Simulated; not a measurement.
LaTe: the change of formation energy and pressure with volume per atom

All results are calculated. Plane-wave density functional theory, PAW datasets, Gaussian smearing 0.05 eV: one cell in which all forces lie under 0.002 eV/angstrom; stress (xx yy zz yz xz xy) and pressure positive in compression; site moments are of spin alone; formation energy from the elements run alike, uncorrected.

Cell of the first row (space group Pm-3m, No. 221):
```
cell vectors (Å)
   3.8120     0.0000     0.0000
   0.0000     3.8120     0.0000
   0.0000     0.0000     3.8120
atoms (fractions of the cell vectors)
La  0.00000  0.00000  0.00000
Te  0.50000  0.50000  0.50000
```

Settings of every row: paw set soft_2; functional PBE; spin treatment none; moment partition spheres; spin axis none; wave cutoff 420 eV; k mesh 10x10x10; SCF start atoms; lower state search light; symmetry use detected.

Atom first moment, atom hubbard u: 0 on all atoms.

Limits: no spin-orbit coupling, which can matter with elements this heavy; the cell comes from a prototype or a list of computed structures and needn't be the stable phase.

| row | volume per atom (Å³) | formation energy (eV per atom) | pressure (GPa) |
| --- | --- | --- | --- |
| 1 | 27.696 | ? | ? |
| 2 | 28.864 | -1.4426 | 3.62 |
| 3 | 28.971 | -1.4449 | 3.35 |
| 4 | 29.322 | -1.4513 | 2.51 |
| 5 | 29.933 | -1.4582 | 1.15 |
| 6 | 30.544 | -1.4603 | -0.07 |
| 7 | 31.155 | -1.4579 | -1.16 |
| 8 | 31.766 | -1.4516 | -2.14 |
| 9 | 32.682 | -1.4355 | -3.43 |
| 10 | 33.598 | -1.4127 | -4.52 |

Question: what formation energy and pressure should row 1 give?

Worked fit of formation energy. Take u = (V_r/V)^(2/3) − 1 with V_r = 30.544 Å³ an atom, which is twice the finite (Eulerian) strain; such expansions in the strain, on which the Birch-Murnaghan equation of state is built, carry the rest volume and the bulk modulus. The shown rows have u = 0.03844, 0.03588, 0.02759, 0.01356, 0, -0.01312, -0.02581, -0.0441, -0.06156. Least squares give formation energy = −1.46023 − 0.0153 × u + 12.312 × u² eV per atom; a straight line predicts inner rows, each left out in turn, worse (root mean square 0.012 against 7.2e-05 eV per atom). The rows lie off it by 0.0000, 0.0000, 0.0000, 0.0000, -0.0001, 0.0000, 0.0000, 0.0001, -0.0001. The withheld row has u = 0.06743, so the fit gives −1.46023 − 0.0153 × (0.06743) + 12.312 × (0.06743)² = -1.4053 eV per atom.

The calculation gave -1.4046 eV per atom. The fit lies 0.0007 eV per atom (1.3 % of the column's range) below it; its largest miss of a shown row is 0.0001 eV per atom. This row lies beyond the range of the fit.

Worked fit of pressure. Take u = (V_r/V)^(2/3) − 1 with V_r = 30.544 Å³ an atom, which is twice the finite (Eulerian) strain; such expansions in the strain, on which the Birch-Murnaghan equation of state is built, carry the rest volume and the bulk modulus. The shown rows have u = 0.03844, 0.03588, 0.02759, 0.01356, 0, -0.01312, -0.02581, -0.0441, -0.06156. Least squares give pressure = −0.064 + 86.75 × u + 234.3 × u² GPa; a straight line predicts inner rows, each left out in turn, worse (root mean square 0.22 against 0.0057 GPa). The rows lie off it by 0.00, 0.00, 0.00, -0.01, -0.01, 0.00, 0.01, 0.00, 0.00. The pressure vanishes at u = 0.0007, or V = 30.51 Å³ an atom, and there the bulk modulus at fixed shape and fractions is B = −V dP/dV = (2/3)(1 + u) dP/du = 58.1 GPa. The withheld row has u = 0.06743, so the fit gives −0.064 + 86.75 × (0.06743) + 234.3 × (0.06743)² = 6.85 GPa.

The calculation gave 6.91 GPa. The fit lies 0.06 GPa (0.53 % of the column's range) below it; its largest miss of a shown row is 0.01 GPa. This row lies beyond the range of the fit.

Run times: 10 timed runs behind this (PBE single point; inputs of 2 atoms) took 1.5 to 2.3 s of wall time each (median 1.7 s), on 2 threads of Arm Neoverse V2. Launch command: `dft run input.yaml --threads 2 --pin off --max-ram 2662MiB --backend cpu --events-out ev --progress --plain --runs-dir out`. The hosts were shared, so the times are rough. The program was a development build.
